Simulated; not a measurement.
Ti5Si3 at a changed volume: Field gradients at the nuclei

The cell is an entry of the Crystallography Open Database (COD), relaxed with PBE at fixed cell and then changed (volume scaled by 1.02, ions relaxed).

Space group P6_3/mcm (No. 193); a = 7.5144, c = 5.1962 Å, γ = 120.00°.

| site | Wyckoff | site symmetry | x | y | z |
| --- | --- | --- | --- | --- | --- |
| Ti1 | 4d | 3.2 | 0.3333 | 0.6667 | 0.0000 |
| Ti5 | 6g | m2m | 0.2518 | 0.0000 | 0.2500 |
| Si | 6g | m2m | 0.6087 | 0.0000 | 0.2500 |

One atom of each set is listed.

Method: Kohn–Sham DFT, PBE, plane waves and PAW, scalar-relativistic, 420 eV cutoff, Γ-centred 6×6×7 k-points, Fermi–Dirac smearing 0.05 eV.

V_zz is the principal component of the electric field gradient with the largest magnitude, η = (V_xx − V_yy)/V_zz and C_Q = eQV_zz/h.

Ti-47: I = 5/2, Q = 302.0 mb. Nuclear quadrupole moments: year-2017 set (Pyykkö).

```csv
site,atoms,first shell,V_zz (10²¹ V/m²),η,C_Q (MHz)
Ti1,4,"8 Ti at 2.60–3.14 Å, 6 Si at 2.66 Å",-1.35,0.00,-9.88
Ti5,6,"5 Si at 2.58–2.80 Å, 10 Ti at 3.14–3.28 Å",-3.76,0.20,-27.4
Si,6,"9 Ti at 2.58–2.80 Å, 2 Si at 3.07 Å",3.21,0.60,–
```

An axis of threefold or higher order runs through Ti1, so V_zz lies along it and η is zero.

Si has no stable isotope with a ground-state quadrupole moment in the table, so no C_Q is given.

With no gap above 0.1 eV, as in a metal, the gradients converge slowly in k; expect changes of a tenth or more on a denser mesh.

The relaxation (3 steps) took 12 s of wall time (43 s of CPU time) and 1.3 GiB at its peak, on 4 threads of AMD EPYC 9R45 (Zen 5) (x86_64; 16 cores open to the job, memory cap 8.0 GiB, no GPU), a shared host with a load of 0.2 a core.
